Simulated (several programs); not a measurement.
# HgClI (Janus 2H monolayer) from semi-empirical methods to plane-wave DFT

HgClI as a Janus 2H monolayer, relaxed with r2SCAN in the unnamed code, was computed with several methods. The sheet's in-plane cell has a = 4.001 Å, b = 4.001 Å (γ = 120.0°), and its outermost atoms lie 3.52 Å apart along the normal. Around Hg lie 3 Cl at 2.79 Å and 3 I at 3.03 Å; around Cl lie 3 Hg at 2.79 Å; around I lie 3 Hg at 3.03 Å. Spin-unpolarised throughout. Whether this structure exists isn't addressed.

```
CELL_PARAMETERS angstrom
4.00113 0.00000 0.00000
-2.00057 3.46508 0.00000
0.00000 0.00000 30.28301
ATOMIC_POSITIONS crystal
Hg 0.33333 0.66667 0.30168
Cl 0.66667 0.33333 0.35313
I 0.66667 0.33333 0.23678
```
Two periodic directions, a and b.

Gaps and times are for a single point on this cell. Times are rough, from shared hosts (Arm Neoverse V1; Arm Neoverse V2), and each method has its own mesh and cell size. PM6 (MOPAC), PM7 (MOPAC), GFN1-xTB (tblite), GFN2-xTB (tblite) treat a cluster of cells at its zone centre, which samples few k points: where these miss a band edge, the gap comes out too large for that reason alone. Gaps from k meshes are read at a limited set of points (mesh, symmetry points, PBE's band edges), so each method's own least gap may be somewhat smaller. xTB and the PM methods were fitted mostly to molecules, and can miss a solid's gap by electronvolts. Minimal bases can be far off for gaps. Times of the plane-wave rungs are withheld (a dash), since they come from other jobs, hosts and meshes; the meshes of hybrids and Hartree-Fock don't converge their gaps to the digits shown. GLLB-SC's gap includes the derivative discontinuity. d marks a direct gap, i an indirect one (no mark: not told apart).

| method | kind | gap (eV) | atoms computed | processor time |
| --- | --- | --- | --- | --- |
| PM6 (MOPAC) | semi-empirical | 6.54 | cluster | – |
| GFN1-xTB (tblite) | tight binding | 3.09 | cluster | – |
| GFN2-xTB (tblite) | tight binding | 2.47 | cluster | – |
| PM7 (MOPAC) | semi-empirical | 6.77 | cluster | – |
| light PBE (260 eV, its own mesh) | light plane-wave | 0.93 d | 3 | 6 s |
| PBE/single zeta (GPAW) | small basis | 1.11 d | 3 | – |
| LDA | semilocal | 0.79 d | 3 | – |
| PBE | semilocal | 0.94 d | 3 | – |
| r2SCAN | semilocal | 1.22 d | 3 | – |
| GLLB-SC (GPAW) | model potential | 1.74 | 3 | – |
| PBE+SOC | semilocal | 0.65 d | 3 | – |
| HSE06 | hybrid | 1.74 d | 3 | – |
| PBE0 | hybrid | 2.42 d | 3 | – |
| Hartree-Fock | exact exchange | 7.50 d | 3 | – |
| r2SCANh | hybrid | 1.76 d | 3 | – |
| HSE06+SOC | hybrid | 1.39 d | 3 | – |

Against HSE06 (1.74 eV) the nearest gap at the points sampled is that of GLLB-SC (GPAW) (0.00 eV) and the farthest that of Hartree-Fock (+5.76 eV). HSE06 is only a yardstick of convenience, and nearness to it can be luck.

Only the rows marked +SOC include spin-orbit coupling.
